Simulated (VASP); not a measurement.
Runs of VASP 6.6.1 on TiO. It takes space group P4/mmm (No. 123, tetragonal). Conventional cell: a = 3.009 Å, b = 3.009 Å, c = 3.680 Å, α = 90.00°, β = 90.00°, γ = 90.00°. Ti (site symmetry 4/mmm) is surrounded by 2 O at 1.84 Å. Around O (site symmetry 4/mmm) lie 2 Ti at 1.84 Å. The cell was built by a generator and needn't be a form met in nature.

| level | potentials or basis | gap on the mesh (eV) | pressure (GPa) | relaxed volume (Å³/atom) |
| --- | --- | --- | --- | --- |
| PBE | VASP PAW PBE potentials, release 64 (Ti_sv, O) | none | 0.0 | 16.68 |
| optB88-vdW | VASP PAW PBE potentials, release 64 (Ti_sv, O) | none | 0.0 | 16.23 |
| PW91 | VASP PAW PBE potentials, release 64 (Ti_sv, O) | none | 0.0 | 16.58 |
| LDA | VASP PAW LDA potentials, release 64 (Ti_sv, O) | none | 0.0 | 15.17 |
| PBEsol | VASP PAW PBE potentials, release 64 (Ti_sv, O) | none | 0.0 | (a) |
| BLYP | VASP PAW PBE potentials, release 64 (Ti_sv, O) | none | 0.0 | 17.50 |
| RPBE | VASP PAW PBE potentials, release 64 (Ti_sv, O) | none | 0.0 | (c) |
| vdW-DF-cx | VASP PAW PBE potentials, release 64 (Ti_sv, O) | none | -0.1 | (b) |

Alike in all rows: task relaxation of cell and atoms; no spin polarisation; cell relaxed; k mesh 9 × 9 × 7; cutoff (eV) 600; smearing fermi-dirac 0.05 eV.

**Question.** Estimate the missing entries.

**Answer.** (a) 15.85; (b) 15.87; (c) 17.42.

Caveats: semilocal functionals often make such compounds metallic where correlation or magnetic order opens a gap, which also shifts bond lengths; the PAW data sets were made with another functional, which shifts forces and pressure a little (some runs).

A gap of «none» marks a metal or a gap under the smearing width.

Time and hardware: 8 timed runs behind this (inputs of 2 atoms) took 18 s to 2.5 min of wall time each (median 56 s), on one MPI rank of Intel Xeon 6975P-C (Granite Rapids). Of these: PBE cell relaxation, 18 s; PW91 cell relaxation, 26 s; RPBE cell relaxation, 52 s; PBEsol cell relaxation, 59 s; optB88-vdW cell relaxation, 77 s; vdW-DF-cx cell relaxation, 2.5 min. Launch command: `mpirun -np 1 vasp_std > vasp.out`. This isn't a like-for-like benchmark. The hosts were shared, so the times are rough.
